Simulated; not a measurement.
# Relaxing Cs₃Si

Method: DFT PBE, scalar-relativistic, plane waves, PAW. Cutoff 420 eV, Γ-centred k mesh, Gaussian smearing, no spin polarisation in the final step.

Cs₃Si was placed on the anti-BiF3 (D0_3) structure type (Fm-3m, No. 225), with Si in place of Bi, Cs in place of F, at a guessed volume.

```
CELL_PARAMETERS angstrom
0.00000 4.42090 4.42090
4.42090 0.00000 4.42090
4.42090 4.42090 0.00000
ATOMIC_POSITIONS crystal
Cs 0.50000 0.50000 0.50000
Cs 0.25000 0.25000 0.25000
Cs 0.75000 0.75000 0.75000
Si 0.00000 0.00000 0.00000
```

Cell and atoms relax at zero pressure; the relaxation can't lower the symmetry of the start.

The zero of energy is the elements' standard structures at the same level; no fitted shifts are applied.

**Question.** What does it relax into?

**Answer.** It keeps Fm-3m (No. 225). The result has the BiF3 (D0_3) structure. Conventional cell: a = 9.242 Å. Around Cs on Wyckoff site b (1 atom of the primitive cell) lie 8 Cs at 4.00 Å and 6 Si at 4.62 Å; Cs on Wyckoff site c (2 atoms of the primitive cell) has 4 Cs at 4.00 Å, 4 Si at 4.00 Å and 6 Cs at 4.62 Å; Si is coordinated by 8 Cs at 4.00 Å and 6 Cs at 4.62 Å.

```xyz
4
Lattice="0.0000 4.6211 4.6211 4.6211 0.0000 4.6211 4.6211 4.6211 0.0000" Properties=species:S:1:pos:R:3 pbc="T T T"
Cs    4.6211    4.6211    4.6211
Cs    2.3106    2.3106    2.3106
Cs    6.9317    6.9317    6.9317
Si    0.0000    0.0000    0.0000
```

**Question.** What are its volume, energy, density and gap?

**Answer.** The volume per atom is 49.34 Å³. The density is 3.59 g/cm³, the energy over the elements is 0.37 eV/atom and the gap on the 10×10×10 mesh is 0 eV (a metal).

The final run used a 10×10×10 mesh on its 4-atom cell and 0.10 eV smearing. The k mesh leaves about 4 meV/atom of noise in metals. Symmetry constrained the relaxation, so the result can be a saddle point.

Cost: 3 runs of about 1.5 core-minutes in all, on Arm Neoverse V1 (shared hosts).